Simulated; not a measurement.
KCO: relaxation

The command:

```bash
dft run input.yaml --threads 2 --pin off --max-ram 2560MiB --backend cpu --events-out ev --progress --plain --runs-dir out
```

Input:

```yaml
crystal:
  lattice:
    - [2.787218, 2.625247, 0.0]
    - [2.787218, -2.625247, 0.0]
    - [-0.290751, 0.0, -3.761482]
  atoms:
    - { symbol: C, position: [0.426, 0.426, 0.635] }
    - { symbol: O, position: [0.583, 0.583, 0.456] }
    - { symbol: K, position: [0.0, 0.0, 0.0] }
  symmetry: { tolerance: 0.0003 }
kpoints:
  mp_grid: { grid: [5, 5, 6], shift: [0, 0, 0] }
magnetization:
  spin_polarized: false
scf:
  occupations: { method: fermi_dirac }
  lower_state_search: "off"
hamiltonian:
  pseudopotentials: { kind: paw }
  xc: pbe
basis:
  ecutwfc: 420
  fft_grid_basis: typed
relax:
  max_steps: 60
  cell: { p_target: 0.0 }
  f_tol: 0.03
output:
  forces: true
  stress: true
  eigenvalues: true
  bader: true
  populations: true
  elf: true
  write_potential: true
  volumetric_format: npy
  dos:
    e_range: [-12, 8]
    de: 0.05
    projected: { site_lists: { C: [C], K: [K], O: [O] } }
checkpoint:
  read: saved_state
```

Origin of the cell: a known structure type with other elements, at an estimated volume, so it need not be a known compound.

The smearing width isn't typed, so it takes its default of 0.1 eV.

The saved state is a converged single point of the same cell.

Output (shortened):

```
Pseudopotentials: kind: paw
Pseudopotential: C, paw, valence charge 4, recommended cutoff 420 eV (normal), C.paw
Pseudopotential: O, paw, valence charge 6, recommended cutoff 420 eV (normal), O.paw
Pseudopotential: K, paw, valence charge 9, recommended cutoff 420 eV (normal), K.paw
Functional definition: PBE
  exchange = pbe_x(kappa = kappa, mu = beta*pi^2/3)
  correlation = pbe_c(beta = beta)
Crystal: 3 atoms, lattice volume = 55.047 Å³
Basis set: ecut = 420 eV, 1081 PW (Γ), exchange–correlation on 54×54×54 points (8 copies of the dense FFT grid, shifted against one another)
Bands: 14, of which v1, the nominal top of the filled ones, is band 10 counted from 1 (9 counted from 0)
Symmetry: 2 space group operations
[… 9 lines left out …]
Initial density: read from a saved state, or passed on in memory by an earlier SCF of this step, an earlier step, the calling program or the single point that the run made first
Functional: x = pbe(κ = 0.804, μ = 0.219515), c = pbe(β = 0.066725)
SCF iter   1: F=—  HF=-2354.293838 eV  Δρ=8.73e-4  dr2=1.43e-4
SCF iter   2: F=—  HF=-2354.294403 eV  Δρ=4.36e-4  dr2=4.54e-5
SCF iter   3: F=—  HF=-2354.294643 eV  Δρ=1.04e-4  dr2=5.71e-6
SCF iter   4: F=—  HF=-2354.294644 eV  Δρ=5.01e-5  dr2=1.50e-6
SCF iter   5: F=—  HF=-2354.294646 eV  Δρ=1.16e-5  dr2=1.12e-7
SCF iter   6: F=-2354.294646 eV  HF=-2354.294646 eV  Δρ=2.69e-6  dr2=8.28e-9
relax step   1: F+E_penalty+E_count = -2354.294646 eV  Δ(F+E_penalty+E_count) = +0.000e0 eV  max|allowed force component| = 4.868e0 eV/Å  Δτ_max = 0.0000 Å  P = +8.184 GPa  Ω = 55.047 Å³  (6 […]
relax step   2: F+E_penalty+E_count = -2354.504349 eV  Δ(F+E_penalty+E_count) = -2.097e-1 eV  max|allowed force component| = 2.930e-1 eV/Å  Δτ_max = 0.1338 Å  P = +0.145 GPa  Ω = 58.903 Å³  e […]
relax step   3: F+E_penalty+E_count = -2354.506829 eV  Δ(F+E_penalty+E_count) = -2.480e-3 eV  max|allowed force component| = 5.841e-1 eV/Å  Δτ_max = 0.0376 Å  P = -1.033 GPa  Ω = 59.404 Å³  e […]
relax step   4: F+E_penalty+E_count = -2354.513003 eV  Δ(F+E_penalty+E_count) = -6.174e-3 eV  max|allowed force component| = 8.455e-1 eV/Å  Δτ_max = 0.0148 Å  P = -1.365 GPa  Ω = 59.397 Å³  e […]
relax step   5: F+E_penalty+E_count = -2354.520408 eV  Δ(F+E_penalty+E_count) = -7.406e-3 eV  max|allowed force component| = 9.395e-1 eV/Å  Δτ_max = 0.0101 Å  P = -1.466 GPa  Ω = 59.304 Å³  e […]
relax step   6: F+E_penalty+E_count = -2354.528542 eV  Δ(F+E_penalty+E_count) = -8.134e-3 eV  max|allowed force component| = 1.091e0 eV/Å  Δτ_max = 0.0112 Å  P = -1.643 GPa  Ω = 59.224 Å³  en […]
relax step   7: F+E_penalty+E_count = -2354.572648 eV  Δ(F+E_penalty+E_count) = -4.411e-2 eV  max|allowed force component| = 9.667e-1 eV/Å  Δτ_max = 0.0319 Å  P = -1.360 GPa  Ω = 58.408 Å³  e […]
relax step   8: F+E_penalty+E_count = -2354.611785 eV  Δ(F+E_penalty+E_count) = -3.914e-2 eV  max|allowed force component| = 3.069e0 eV/Å  Δτ_max = 0.1043 Å  P = -3.711 GPa  Ω = 56.431 Å³  en […]
relax step   9: F+E_penalty+E_count = -2354.702102 eV  Δ(F+E_penalty+E_count) = -9.032e-2 eV  max|allowed force component| = 1.739e0 eV/Å  Δτ_max = 0.0496 Å  P = +2.674 GPa  Ω = 53.880 Å³  en […]
relax step  10: F+E_penalty+E_count = -2354.726572 eV  Δ(F+E_penalty+E_count) = -2.447e-2 eV  max|allowed force component| = 1.438e0 eV/Å  Δτ_max = 0.0521 Å  P = +1.982 GPa  Ω = 54.095 Å³  en […]
relax step  11: F+E_penalty+E_count = -2354.733489 eV  Δ(F+E_penalty+E_count) = -6.917e-3 eV  max|allowed force component| = 1.240e0 eV/Å  Δτ_max = 0.0123 Å  P = +1.792 GPa  Ω = 53.995 Å³  en […]
relax step  12: F+E_penalty+E_count = -2354.743339 eV  Δ(F+E_penalty+E_count) = -9.851e-3 eV  max|allowed force component| = 7.795e-1 eV/Å  Δτ_max = 0.0949 Å  P = -1.011 GPa  Ω = 54.333 Å³  e […]
relax step  13: F+E_penalty+E_count = -2354.752886 eV  Δ(F+E_penalty+E_count) = -9.547e-3 eV  max|allowed force component| = 1.463e-2 eV/Å  Δτ_max = 0.0410 Å  P = +0.161 GPa  Ω = 54.429 Å³  e […]
relax step  14: F+E_penalty+E_count = -2354.753133 eV  Δ(F+E_penalty+E_count) = -2.472e-4 eV  max|allowed force component| = 8.352e-3 eV/Å  Δτ_max = 0.0024 Å  P = +0.018 GPa  Ω = 54.597 Å³  e […]
relax step  15: F+E_penalty+E_count = -2354.753168 eV  Δ(F+E_penalty+E_count) = -3.438e-5 eV  max|allowed force component| = 3.216e-3 eV/Å  Δτ_max = 0.0021 Å  P = +0.008 GPa  Ω = 54.595 Å³  e […]
relax step  16: F+E_penalty+E_count = -2354.762782 eV  Δ(F+E_penalty+E_count) = -9.614e-3 eV  max|allowed force component| = 2.674e-2 eV/Å  Δτ_max = 0.0000 Å  P = +0.210 GPa  Ω = 54.595 Å³  stress off target by 5.97e-1 GPa […]
relax step  17: F+E_penalty+E_count = -2354.764473 eV  Δ(F+E_penalty+E_count) = -1.692e-3 eV  max|allowed force component| = 9.889e-3 eV/Å  Δτ_max = 0.0103 Å  P = +0.103 GPa  Ω = 54.621 Å³  e […]
relax step  18: F+E_penalty+E_count = -2354.764186 eV  Δ(F+E_penalty+E_count) = +2.876e-4 eV  max|allowed force component| = 2.246e-2 eV/Å  Δτ_max = 0.0104 Å  P = +0.001 GPa  Ω = 54.835 Å³  e […]
relax step  19: F+E_penalty+E_count = -2354.764269 eV  Δ(F+E_penalty+E_count) = -8.386e-5 eV  max|allowed force component| = 9.048e-3 eV/Å  Δτ_max = 0.0046 Å  P = +0.017 GPa  Ω = 54.830 Å³  e […]
relax step  20: F+E_penalty+E_count = -2354.764235 eV  Δ(F+E_penalty+E_count) = +3.419e-5 eV  max|allowed force component| = 5.018e-3 eV/Å  Δτ_max = 0.0010 Å  P = +0.003 GPa  Ω = 54.849 Å³  e […]
relax step  21: F+E_penalty+E_count = -2354.764613 eV  Δ(F+E_penalty+E_count) = -3.780e-4 eV  max|allowed force component| = 3.773e-3 eV/Å  Δτ_max = 0.0000 Å  P = +0.015 GPa  Ω = 54.849 Å³  stress off target by 7.95e-2 GPa […]
relax step  22: F+E_penalty+E_count = -2354.764724 eV  Δ(F+E_penalty+E_count) = -1.105e-4 eV  max|allowed force component| = 2.436e-4 eV/Å  Δτ_max = 0.0026 Å  P = +0.005 GPa  Ω = 54.825 Å³  e […]
relax step  23: F+E_penalty+E_count = -2354.764670 eV  Δ(F+E_penalty+E_count) = +5.363e-5 eV  max|allowed force component| = 2.410e-4 eV/Å  Δτ_max = 0.0000 Å  P = +0.003 GPa  Ω = 54.825 Å³  stress off target by 1.07e-2 GPa […]
SCF 23 converged in 6 iterations: F = -2354.764670 eV  dr2 = 1.32e-13
basis re-selected at this cell: Δ(F+E_penalty+E_count) = +5.363e-5 eV, ΔP = -0.002 GPa vs the last step (what re-selecting the basis moved, of the pressure what is left beyond the Pulay corre […]
SCF converged after 6 iterations
Free energy (F): -2354.764670 eV
Harris-Foulkes:  -2354.764670 eV  (|F-HF|=1.36e-12)
Internal energy: -2354.687730 eV  (E = F + TS)
E sigma→0 (E₀):  -2354.726200 eV
Entropy (-TS):   -0.076940 eV (-25.647 meV/atom)
Fermi energy:    6.107512 eV
--- Per-component energies (eV) ---
  E_band       = -152.264710
  E_kinetic    = 511.839426
  E_local      = -1105.456345  (includes V_loc(G=0)·N_el)
  E_nonlocal   = 89.224779
  E_hartree    = 368.602549
  E_xc         = -254.333355
  E_vxc        = -314.807485  (∫ρ·V_xc dr)
  E_paw        = -1038.365960  (= ΣΔE_a)
  E_vpaw       = -70.272611  (= ΣTr[D̂ρ^β])
  E_aug_tail   = 0.002424  (compensation charges beyond the density's cutoff)
  E_ewald      = -926.201248
  E_smearing   = -0.076940  (= −TS)
  Σ components = -2354.764670   (vs F -2354.764670, Δ=0.00e0)
--- Forces (eV/Å), atoms counted from 1 ---
  atom   1  C     -0.000152    -0.000000    -0.000146
  atom   2  O      0.000131     0.000000     0.000236
  atom   3  K      0.000020    -0.000000    -0.000105
  max |Σ_I F_I| component: 1.55e-5 eV/Å
--- Stress (GPa, compression-positive) ---
        0.008733      -0.000000      -0.005210
       -0.000000       0.004093       0.000000
       -0.005210       0.000000      -0.003094
  P = ⅓ Tr σ = 0.0032 GPa (0.032 kbar)
--- Relaxed structure (20 steps of the walk, 20 accepted, 3 SCFs on fresh bases) ---
  F+E_penalty+E_count = -2354.764670 eV   max|allowed force component| = 2.410e-4 eV/Å   (the final SCF, on the basis selected at the relaxed cell)
  cell:  # Å, volume = 54.8247 Å³
    - [3.024300, 2.682330, -0.126901]
    - [3.024300, -2.682330, -0.126901]
    - [-0.144223, -8.623e-17, -3.373114]
  atoms:
    - { symbol: C, position: [0.405532, 0.405532, 0.530169] }
    - { symbol: O, position: [0.605876, 0.605876, 0.530584] }
    - { symbol: K, position: [-0.002408, -0.002408, 0.030247] }
--- Löwdin populations: 3 sites ---
  site symbol       q [e]
     0      C      4.2503
     1      O      6.3242
     2      K      8.2450
  spilling = 0.009502 (of n_electrons = 19.000000)
--- Bader charges: 3 sites ---
  site symbol  charge [e]  shift [e]
     0      C      0.4265     0.0032
     1      O     -1.2337     0.0032
     2      K      0.8071     0.0000
  estimated error of the sums over rays = 2.7e-4 e
```

The starting structure.

Space group Cm (No. 8); the run's cell has a = 3.829 Å, b = 3.829 Å, c = 3.773 Å, α = 93.22°, β = 93.22°, γ = 86.57°. Shortest distances: C–O 1.15 Å, C–K 2.84 Å, K–O 2.98 Å.

After:

Space group Amm2 (No. 38); the run's cell has a = 4.044 Å, b = 4.044 Å, c = 3.376 Å, α = 90.03°, β = 90.03°, γ = 83.09°. Shortest distances: C–O 1.21 Å, K–O 2.91 Å, C–K 2.99 Å, C–C 3.38 Å, O–O 3.38 Å, K–K 3.38 Å.

| Quantity | Value |
| --- | --- |
| Free energy lowered by | 156.7 meV/atom |
| Volume change | -0.40 % |
| Final pressure | 0.00 GPa |
| Relaxation steps listed | 23 |
| Formation energy (elements under the same functional, gases as molecules, uncorrected) | -0.343 eV/atom |

Caveats: no moments, though an odd count or open d shells may carry them; the k mesh is coarse if the cell is a metal; the relaxation held the start's symmetry, so the end may be a saddle point.

The run took 76 s on 2 threads of Intel(R) Xeon(R) Platinum 8175M CPU @ 2.50GHz (Skylake/Cascade Lake), with other jobs on the host, peak memory 0.44 GiB, from a saved density.
